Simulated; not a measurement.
Li2Se built on the antifluorite prototype, relaxed with r2SCAN. Space group Fm-3m (No. 225), cubic; a = 5.987 Å in the conventional setting, 17.88 Å³ an atom. Se is surrounded by 8 Li at 2.59 Å; Li is surrounded by 4 Se at 2.59 Å.

The axes x, y and z are those of this cell:
```
CELL_PARAMETERS angstrom
0.00000 2.99352 2.99352
2.99352 0.00000 2.99352
2.99352 2.99352 0.00000
ATOMIC_POSITIONS crystal
Se 0.00000 0.00000 0.00000
Li 0.25000 0.25000 0.25000
Li 0.75000 0.75000 0.75000
```

Unstrained: The PBE gap is indirect, 2.974 eV (Γ to X), below the direct gap of 3.418 eV at Γ. The r2SCAN gap is indirect, 3.478 eV (Γ to X), below the direct gap of 4.096 eV at Γ. The HSE06 gap is indirect, 3.816 eV (Γ to X), below the direct gap of 4.382 eV at Γ. Meshes: PBE 8×8×8, r2SCAN 8×8×8, HSE06 6×6×6. Strains are changes of length per length, and xy shears are angles. After each strain the atoms were relaxed again with r2SCAN within the symmetry that the strain leaves, so tilts or polar shifts that break it weren't tested; points keep the names that they have in the unstrained zone. Spin-unpolarised throughout; all numbers are computed.

(1) One strain changed the r2SCAN stress by xx -1.83, yy -0.42, zz -0.42 GPa (compression positive) and the gap by -0.043 eV (PBE), -0.047 eV (r2SCAN). Which kind of strain was it, and roughly how large?

(2) Apply xy shear, engineering strain (angle) -1.3 %. How far does the gap move, against the unstrained cell?

(3) One strain changed the r2SCAN stress by xx -1.83, yy -1.83, zz -0.69 GPa (compression positive) and the gap by -0.065 eV (PBE), -0.072 eV (r2SCAN), -0.070 eV (HSE06). Which kind of strain was it, and roughly how large?

Answers

(1) Uniaxial +2.7 % along x, other directions held. The pattern of the stress gives the kind; the size needs the stiffness, so it is an estimate.

(2) PBE: the gap goes from 2.974 to 2.945 eV (-0.029 eV); with r2SCAN the top three valence levels at Γ, degenerate before, become 1+1+1 from the top over 57 meV. r2SCAN: the gap goes from 3.478 to 3.448 eV (-0.030 eV). HSE06: the gap goes from 3.816 to 3.787 eV (-0.029 eV). The r2SCAN energy rises by 0.3 meV an atom.

(3) Biaxial +2.27 % in x and y, z held. The pattern of the stress gives the kind; the size needs the stiffness, so it is an estimate.

The runs are scalar-relativistic, without spin-orbit coupling.

The meshes of the hybrids are coarse, so their gaps aren't converged to the digits shown.

The splittings at Γ are without spin-orbit coupling, which regroups them where it is of like size or larger.

Wall time of the runs with 3 atoms in the input: PBE single point (4 runs), 1.6 to 3.5 s each; r2SCAN single point (4 runs), 3 to 7.3 s each; HSE06 single point (3 runs), 74 s to 2.4 min each. They ran on 2 to 4 threads of Arm Neoverse V1 (where recorded). Launch command of the longest: `dft run input.yaml --threads 4 --pin off --max-ram 3686MiB --backend cpu --events-out ev --progress --plain --runs-dir out`. This isn't a like-for-like benchmark. Some hosts were shared, and the program was a development build.
